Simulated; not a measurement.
Method: DFT PBE, scalar-relativistic, plane waves, PAW. Settings: cutoff 420 eV, Γ-centred meshes spaced at most about 0.3 Å⁻¹, and about 0.25 Å⁻¹ or finer for metals (2π included), Gaussian smearing. No spin polarisation.

Each guess is relaxed in cell and atoms at zero pressure, on a coarse mesh first where it starts far from rest and then on a converged one. The steps can't lower the symmetry of the start, but it can rise. Energies are static (0 K, no zero-point motion).

Two unrelaxed guesses for Si2BiTe2:

A.

```
Si Bi Te
1.0
     4.77783    0.00000    0.00000
     0.00000    4.77783    0.00000
     0.00000    0.00000    6.94496
Si Bi Te
2 1 2
Direct
  0.00000 0.50000 0.50000
  0.50000 0.00000 0.50000
  0.50000 0.50000 0.00000
  0.00000 0.00000 0.00000
  0.00000 0.00000 0.50000
```

B.

```
Si Bi Te
1.0
     4.38145    0.00000    0.00000
    -2.19073    3.79445    0.00000
     0.00000    0.00000    8.41085
Si Bi Te
2 1 2
Direct
  0.33333 0.66667 0.00000
  0.66667 0.33333 0.00000
  0.00000 0.00000 0.00000
  0.33333 0.66667 0.50000
  0.66667 0.33333 0.50000
```

Question: Do they relax into the same structure? If not, which is lower?

Answer: No. B ends lower, by 0.54 eV/atom. A: P4/mmm at 31.7 Å³/atom → P4/mmm at 31.7 Å³/atom; B: P6/mmm at 28.0 Å³/atom → P6/mmm at 27.2 Å³/atom. The shortest distance is 2.59 Å (Si–Te) in the end of A and 2.82 Å (Si–Te) in the end of B. The end of A holds Te–Te chains (shortest 2.95 Å); in the end of B the shortest Te–Te distance is 3.05 Å, near bonding range too. End of A. Conventional cell: a = 5.185 Å, c = 5.893 Å. Si has 2 Te at 2.59 Å, 4 Si at 3.67 Å, 4 Bi at 3.92 Å and 4 Te at 3.92 Å; around Bi lie 4 Te at 3.67 Å and 8 Si at 3.92 Å; around Te on its first site lie 2 Te at 2.95 Å and 4 Bi at 3.67 Å; 1 more site not described. End of B. Conventional cell: a = 5.282 Å, c = 5.636 Å. Around Si lie 2 Te at 2.82 Å, 3 Si at 3.05 Å and 3 Bi at 3.05 Å; around Bi lie 6 Si at 3.05 Å; around Te lie 2 Si at 2.82 Å and 3 Te at 3.05 Å.

Ends held by symmetry can be saddle points. Neither end is the lowest form computed: that has space group P-3m1 (No. 164) and lies 0.38 eV/atom below the better end. Even the lowest of the cells shown lies +0.49 eV/atom against the elements. Spin–orbit coupling, which can matter for Bi and Te, is left out. In P6/mmm, P4/mmm an odd number of electrons in the primitive cell allows no gap without spin; a larger cell or a magnetic state could open one. Some types were kept out of the candidates beforehand, so the set may lack a known form.
